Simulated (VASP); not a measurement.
# Os (Fm-3m) in VASP: density of states with PBE

Aim: the density of states of Os with PBE.

Everything below comes from runs of VASP 6.6.1. Logs are shortened: lines on timing, memory, paths and dates and some standing lists are left out, and cuts for length are marked.

## Step 1: The structure

Symmetry: Fm-3m, No. 225, cubic system. Conventional cell: a = 3.856 Å, b = 3.856 Å, c = 3.856 Å, α = 90.00°, β = 90.00°, γ = 90.00°. Around Os (site symmetry m-3m) lie 12 Os at 2.73 Å.

This isn't the form of Os at room conditions, which is hcp.

## Step 2: Density of states, PBE

File POSCAR:

```
Os
1.0
    0.0000000000      1.9282488705      1.9282488705
    1.9282488705      0.0000000000      1.9282488705
    1.9282488705      1.9282488705      0.0000000000
Os
1
Direct
    0.0000000000      0.0000000000      0.0000000000
```

File INCAR.step1:

```
  PREC = Accurate
  ENCUT = 520
  EDIFF = 1E-6
  ISMEAR = -1
  SIGMA = 0.05
  LREAL = F
  LASPH = T
  NELM = 100
  ALGO = Normal
  ISIF = 2
  LWAVE = F
  LCHARG = T
  LMAXMIX = 4
  GGA = PE
  NBANDS = 10
```

File KPOINTS.step1:

```
regular mesh
0
Gamma
  17 17 17
```

File INCAR.step2:

```
  PREC = Accurate
  ENCUT = 520
  EDIFF = 1E-6
  ISMEAR = -5
  SIGMA = 0.05
  LREAL = F
  LASPH = T
  NELM = 100
  ALGO = Normal
  ISIF = 2
  LWAVE = F
  LCHARG = F
  LMAXMIX = 4
  GGA = PE
  LORBIT = 11
  NBANDS = 10
  NEDOS = 1001
  ICHARG = 11
```

File KPOINTS.step2:

```
regular mesh
0
Gamma
  26 26 26
```

Potentials or basis: VASP PAW PBE potentials, release 64 (Os).

Run with:

```sh
$ cat potpaw_PBE.64/Os/POTCAR > POTCAR
$ cp INCAR.step1 INCAR
$ cp KPOINTS.step1 KPOINTS
$ mpirun -np 1 vasp_std > vasp.out
$ cp INCAR.step2 INCAR
$ cp KPOINTS.step2 KPOINTS
$ mpirun -np 1 vasp_std > vasp.out
```

OUTCAR:

```text
PREC = Accurate
   ENCUT = 520
   EDIFF = 1E-6
   ISMEAR = -5
   LREAL = F
   LASPH = T
   NELM = 100
   ISIF = 2
   GGA = PE
   LORBIT = 11
   ICHARG = 11

 ion  position               nearest neighbor table
   1  0.000  0.000  0.000-

  LATTYP: Found a face centered cubic cell.
 ALAT       =     3.8564977410

  Lattice vectors:

 A1 = (   0.0000000000,   1.9282488705,   1.9282488705)
 A2 = (   1.9282488705,   0.0000000000,   1.9282488705)
 A3 = (   1.9282488705,   1.9282488705,   0.0000000000)

Analysis of symmetry for initial positions (statically):
=====================================================================
 Subroutine PRICEL returns:
 Original cell was already a primitive cell.

 Routine SETGRP: Setting up the symmetry group for a
 face centered cubic supercell.

 Subroutine GETGRP returns: Found 48 space group operations
 (whereof 48 operations were pure point group operations)
 out of a pool of 48 trial point group operations.

The static configuration has the point symmetry O_h .

Analysis of symmetry for dynamics (positions and initial velocities):
=====================================================================
 Subroutine PRICEL returns:
 Original cell was already a primitive cell.

 Routine SETGRP: Setting up the symmetry group for a
 face centered cubic supercell.

 Subroutine GETGRP returns: Found 48 space group operations
 (whereof 48 operations were pure point group operations)
 out of a pool of 48 trial point group operations.

The dynamic configuration has the point symmetry O_h .

 Subroutine INISYM returns: Found 48 space group operations
 (whereof 48 operations are pure point group operations),
 and found     1 'primitive' translations

----------------------------------------------------------------------------------------

                                     Primitive cell

  volume of cell :      14.3390

  direct lattice vectors                    reciprocal lattice vectors
     0.000000000  1.928248871  1.928248871    -0.259302628  0.259302628  0.259302628
     1.928248871  0.000000000  1.928248871     0.259302628 -0.259302628  0.259302628
     1.928248871  1.928248871  0.000000000     0.259302628  0.259302628 -0.259302628

  length of vectors
     2.726955704  2.726955704  2.726955704     0.449125327  0.449125327  0.449125327

  position of ions in fractional coordinates (direct lattice)
     0.000000000  0.000000000  0.000000000

  ion indices of the primitive-cell ions
   primitive index   ion index
                 1           1

----------------------------------------------------------------------------------------

 KPOINTS: regular mesh

Automatic generation of k-mesh.
 Grid dimensions read from file:
 generate k-points for:   26   26   26

 Generating k-lattice:

  Cartesian coordinates                     Fractional coordinates (reciprocal lattice)
    -0.009973178  0.009973178  0.009973178     0.038461538  0.000000000  0.000000000
     0.009973178 -0.009973178  0.009973178     0.000000000  0.038461538  0.000000000
     0.009973178  0.009973178 -0.009973178     0.000000000  0.000000000  0.038461538

  Length of vectors
     0.017274051  0.017274051  0.017274051

  Shift w.r.t. Gamma in fractional coordinates (k-lattice)
     0.000000000  0.000000000  0.000000000

 TETIRR: Found   2360 inequivalent tetrahedra from   105456

 Subroutine IBZKPT returns following result:
 ===========================================

 Found    511 irreducible k-points:

 Following reciprocal coordinates:
            Coordinates               Weight
  0.000000  0.000000  0.000000      1.000000
  0.038462  0.000000  0.000000      8.000000
  0.076923  0.000000  0.000000      8.000000
  0.115385  0.000000  0.000000      8.000000
  0.153846  0.000000  0.000000      8.000000
  0.192308  0.000000  0.000000      8.000000
[... 16 lines left out ...]
  0.346154  0.038462  0.000000     24.000000
  0.384615  0.038462  0.000000     24.000000
 [... further k-points ...]
   k-points           NKPTS =    511   k-points in BZ     NKDIM =    511   number of bands    NBANDS=     10
   number of dos      NEDOS =   1001   number of ions     NIONS =      1
   total plane-waves  NPLWV =   8000
   dimension x,y,z NGX =    20 NGY =   20 NGZ =   20
   dimension x,y,z NGXF=    40 NGYF=   40 NGZF=   40
   ions per type =               1
   NGX,Y,Z   is equivalent  to a cutoff of  12.19, 12.19, 12.19 a.u.
   NGXF,Y,Z  is equivalent  to a cutoff of  24.39, 24.39, 24.39 a.u.
 SYSTEM =  unknown system
   PREC   = accura    normal or accurate (medium, high low for compatibility)
   ISTART =      0    job   : 0-new  1-cont  2-samecut
   ICHARG =     11    charge: 1-file 2-atom 10-const
   ISPIN  =      1    spin polarized calculation?
   LNONCOLLINEAR =      F non collinear calculations
   LSORBIT =      F    spin-orbit coupling
   LASPH  =      T    aspherical Exc in radial PAW
   ENCUT  =  520.0 eV  38.22 Ry    6.18 a.u.   5.07  5.07  5.07*2*pi/ulx,y,z
   NELM   =    100;   NELMIN=  2; NELMDL=  0     # of ELM steps
   EDIFF  = 0.1E-05   stopping-criterion for ELM
   LREAL  =      F    real-space projection
   EDIFFG = 0.1E-04   stopping-criterion for IOM
   NSW    =      0    number of steps for IOM
   IBRION =     -1    ionic relax: 0-MD 1-quasi-New 2-CG
   NFREE  =      0    steps in history (QN), initial steepest desc. (CG)
   ISIF   =      2    stress and relaxation
   ISYM   =      2    0-nonsym 1-usesym 2-fastsym
   POTIM  = 0.5000    time-step for ionic-motion
   TEBEG  =    0.0;   TEEND  =   0.0 temperature during run
   PSTRESS=    0.0 pullay stress
   NELECT =       8.0000    total number of electrons
   NUPDOWN=      -1.0000    fix difference up-down
   EMIN   =  10.00;   EMAX   =-10.00  energy-range for DOS
   EFERMI =   0.00;   METHOD = LEGACY
   ISMEAR =    -5;   SIGMA  =   0.05  broadening in eV -4-tet -1-fermi 0-gaus
   EFERMI_NEDOS =   21; number of points for ismear=-14 and -15
   IALGO  =     38    algorithm
   IMIX   =      4    mixing-type and parameters
     AMIX     =   0.40;   BMIX     =  1.00
     AMIX_MAG =   1.60;   BMIX_MAG =  1.00
  volume/ion in A,a.u.               =      14.34        96.76
  Fermi-wavevector in a.u.,A,eV,Ry     =   1.347716  2.546814 24.712787  1.816339
  Thomas-Fermi vector in A             =   2.475444
   LORBIT       =     11    0 simple, 1 ext, 2 COOP (PROOUT), +10 PAW based schemes
   GGA     = PE    functional components
   LHFCALC =     F    Hartree Fock is set to
   AEXX    =    0.0000 exact exchange contribution
   IVDW    =     0    specifies the selected vdW correction
   LEPSILON=     F    determine dielectric tensor
   LRPA    =     F    only Hartree local field effects (RPA)
 non-spin polarized calculation
 Fermi weights with tetrahedron method with Bloechl corrections
  energy-cutoff  :      520.00
  volume of cell :       14.34
 maximum number of plane-waves:       394

 number of electron       8.0000000 magnetization

 Free energy of the ion-electron system (eV)
  ---------------------------------------------------
  ext. energy  EPLUGINS =         0.00000000
  ---------------------------------------------------
  free energy    TOTEN  =       -11.11188482 eV

  energy without entropy =      -11.11188482  energy(sigma->0) =      -11.11188482

 E-fermi :   8.9945     XC(G=0): -13.9140

 val. band max:        9.0517245411   @ k =   0.2308   0.0000   0.0000
 cond. band min:       8.9978208115   @ k =   0.0385   0.0000   0.0000
 fundamental gap:     -0.0539037296
 Fermi energy:         8.9945148023

 k-point     1 :       0.0000    0.0000    0.0000
  band No.  band energies     occupation
      1      -1.6245      2.00000
      2       6.0828      2.00000
      3       6.0828      2.00000
      4       6.0828      2.00000
      5       9.0208      0.09702
      6       9.0208      0.00000
      7      23.2453      0.00000
      8      28.9217      0.00000
      9      28.9217      0.00000
     10      28.9218      0.00000

 k-point     2 :       0.0385    0.0000    0.0000
  band No.  band energies     occupation
      1      -1.5565      2.00000
      2       6.0410      2.00000
      3       6.1142      2.00000
      4       6.1142      2.00000
      5       8.9978      1.70916
      6       8.9978      0.16264
      7      23.3724      0.00000
      8      28.5279      0.00000
      9      29.0414      0.00000
     10      29.0414      0.00000

 k-point     3 :       0.0769    0.0000    0.0000
  band No.  band energies     occupation
      1      -1.3560      2.00000
      2       5.9240      2.00000
      3       6.2029      2.00000
      4       6.2029      2.00000
      5       8.9371      1.99986
      6       8.9371      1.79442
      7      23.7394      0.00000
      8      27.6496      0.00000
      9      29.3955      0.00000
     10      29.3955      0.00000

 k-point     4 :       0.1154    0.0000    0.0000
  band No.  band energies     occupation
      1      -1.0334      2.00000
      2       5.7567      2.00000
      3       6.3310      2.00000
      4       6.3310      2.00000
      5       8.8642      2.00000
      6       8.8642      2.61557
      7      24.2956      0.00000
      8      26.6465      0.00000
      9      29.9694      0.00000
     10      29.9694      0.00000
[... 222 lines left out ...]
 k-point    22 :       0.3077    0.0385    0.0000
  band No.  band energies     occupation
      1       1.1542      2.00000
      2       5.6391      2.00000
      3       6.3789      2.00000
      4       6.4885      2.00000
      5       9.4205     -0.05748
      6       9.9191      0.00000
      7      22.0729      0.00000
      8      25.8421      0.00000
      9      32.3587      0.00000
     10      33.0453      0.00000

 k-point    23 :       0.3462    0.0385    0.0000
  band No.  band energies     occupation
      1       1.3988      2.00000
      2       6.1360      2.00000
      3       6.2268      2.00000
      4       6.3583      2.00000
      5       9.9137      0.00000
      6      10.3373      0.00000
      7      21.0946      0.00000
      8      24.9515      0.00000
      9      31.4534      0.00000
     10      32.5031      0.00000

 k-point    24 :       0.3846    0.0385    0.0000
  band No.  band energies     occupation
      1       1.5167      2.00000
      2       6.0849      2.00000
      3       6.2265      2.00000
      4       6.8122      2.00000
      5      10.4280      0.00000
      6      10.7426      0.00000
      7      20.0521      0.00000
      8      24.1077      0.00000
      9      30.4772      0.00000
     10      31.3675      0.00000

 [... further k-points ...]

------------------------ aborting loop because EDIFF is reached ----------------------------------------

  FORCE on cell =-STRESS in cart. coord.  units (eV):
  Direction    XX          YY          ZZ          XY          YZ          ZX
  --------------------------------------------------------------------------------------
  -------------------------------------------------------------------------------------
  Total       -0.0339444     -0.0339444     -0.0339444     -0.0000000      0.0000000      0.0000000
  in kB       -3.7927937     -3.7927937     -3.7927937     -0.0000000      0.0000000      0.0000000
  external PRESSURE =      -3.7927937 kB  Pullay stress =       0.0000000 kB

 VOLUME and BASIS-vectors are now :
 -----------------------------------------------------------------------------
  energy-cutoff  :      520.00
  volume of cell :       14.34
      direct lattice vectors                 reciprocal lattice vectors
     0.000000000  1.928248871  1.928248871    -0.259302628  0.259302628  0.259302628
     1.928248871  0.000000000  1.928248871     0.259302628 -0.259302628  0.259302628
     1.928248871  1.928248871  0.000000000     0.259302628  0.259302628 -0.259302628

 POSITION                                       TOTAL-FORCE (eV/Angst)
 -----------------------------------------------------------------------------------
      0.00000      0.00000      0.00000        -0.000000     -0.000000     -0.000000
 -----------------------------------------------------------------------------------
    total drift:                                0.000000     -0.000000     -0.000000

  FREE ENERGIE OF THE ION-ELECTRON SYSTEM (eV)
  ---------------------------------------------------
  free  energy   TOTEN  =       -11.1118848194 eV

  energy  without entropy=      -11.1118848194  energy(sigma->0) =      -11.11188482

 total charge

# of ion       s       p       d       tot
------------------------------------------
    1        0.656   0.743   5.992   7.392
```

Run time: 28 s. Hardware: 1 thread of Intel Xeon Platinum 8488C (Sapphire Rapids), shared host; peak memory 0.18 GiB.

Results:

```
Valence electrons inside the program's atomic spheres : Os 7.39
```

States per cell in windows of 1 eV (zero at the Fermi level; states under -8 eV left out):
| from (eV) | total | Os1_d | Os1_p | Os1_s |
| --- | --- | --- | --- | --- |
| -8.0 | 0.37 | 0.15 | 0.03 | 0.15 |
| -7.0 | 1.02 | 0.66 | 0.07 | 0.20 |
| -6.0 | 0.93 | 0.73 | 0.07 | 0.06 |
| -5.0 | 1.00 | 0.79 | 0.11 | 0.01 |
| -4.0 | 1.19 | 0.93 | 0.13 | 0.03 |
| -3.0 | 1.43 | 1.16 | 0.15 | 0.03 |
| -2.0 | 0.88 | 0.72 | 0.10 | 0.01 |
| -1.0 | 0.97 | 0.83 | 0.06 | 0.01 |
| 0.0 | 0.79 | 0.71 | 0.04 | 0.01 |
| 1.0 | 0.93 | 0.86 | 0.03 | 0.01 |
| 2.0 | 1.01 | 0.94 | 0.03 | 0.01 |
| 3.0 | 0.27 | 0.20 | 0.04 | 0.02 |
| 4.0 | 0.29 | 0.18 | 0.06 | 0.02 |
| 5.0 | 0.29 | 0.15 | 0.07 | 0.04 |
| 6.0 | 0.24 | 0.10 | 0.07 | 0.05 |
| 7.0 | 0.18 | 0.06 | 0.05 | 0.05 |

Caveat: tetrahedron occupations give inexact forces and stress in metals. The run has no spin-orbit coupling, so splittings on Os are missing.
